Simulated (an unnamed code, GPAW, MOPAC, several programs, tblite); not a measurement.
**What each method gives for ZnBrI (Janus 2H monolayer)**

ZnBrI (Janus 2H monolayer), relaxed with r2SCAN in the unnamed code, was computed with several methods. In-plane lattice: a = 3.833 Å, b = 3.833 Å, γ = 120.0°; thickness between the outer nuclei 3.42 Å. Zn is surrounded by 3 Br at 2.73 Å and 3 I at 2.86 Å; Br is surrounded by 3 Zn at 2.73 Å; I is surrounded by 3 Zn at 2.86 Å. Simulation only: spin-unpolarised, and no claim that this is the phase found in nature.

```yaml
crystal:
  lattice:
    - [3.83286, 0.00000, 0.00000]
    - [-1.91643, 3.31935, 0.00000]
    - [0.00000, 0.00000, 30.19677]
  atoms:
    - { symbol: Zn, position: [0.33333, 0.66667, 0.30045] }
    - { symbol: Br, position: [0.66667, 0.33333, 0.35341] }
    - { symbol: I, position: [0.66667, 0.33333, 0.24028] }
```
The sheet repeats along a and b alone.

Gaps and times are for a single point on this cell. Times are rough, from shared hosts (Arm Neoverse V2), and each method has its own mesh and cell size. PM6 (MOPAC), PM7 (MOPAC), GFN1-xTB (tblite), GFN2-xTB (tblite) treat a cluster of cells at its zone centre, which samples few k points: where these miss a band edge, the gap comes out too large for that reason alone. Gaps from k meshes are read at a limited set of points (mesh, symmetry points, PBE's band edges), so each method's own least gap may be somewhat smaller. xTB and the PM methods were fitted mostly to molecules, and can miss a solid's gap by electronvolts. Minimal bases can be far off for gaps. GLLB-SC's gap includes the derivative discontinuity. d marks a direct gap, i an indirect one (no mark: not told apart).

```
                              method              kind  gap (eV)  atoms computed  processor time
                         PM7 (MOPAC)    semi-empirical      8.29              27               -
                         PM6 (MOPAC)    semi-empirical      5.26              27               -
                   GFN1-xTB (tblite)     tight binding      2.35              27               -
                   GFN2-xTB (tblite)     tight binding      2.78              27               -
light PBE (260 eV and a coarse mesh)  light plane-wave    1.47 i               3             5 s
              PBE/single zeta (GPAW)       small basis    1.81 d               3               -
                                 PBE         semilocal    1.45 i               3            22 s
                              r2SCAN         semilocal    1.86 i               3            55 s
                      GLLB-SC (GPAW)   model potential      2.24               3               -
```

Against r2SCAN (1.86 eV) and with closed or daggered gaps left aside, the nearest gap at the points sampled is that of PBE/single zeta (GPAW) (-0.05 eV) and the farthest that of PM7 (MOPAC) (+6.43 eV). r2SCAN is only a yardstick of convenience: semilocal gaps usually lie below measured ones, which GLLB-SC and hybrids aim to mend.

No spin-orbit coupling is included; it can move band edges with weight on the heavy atoms by tenths of an eV.
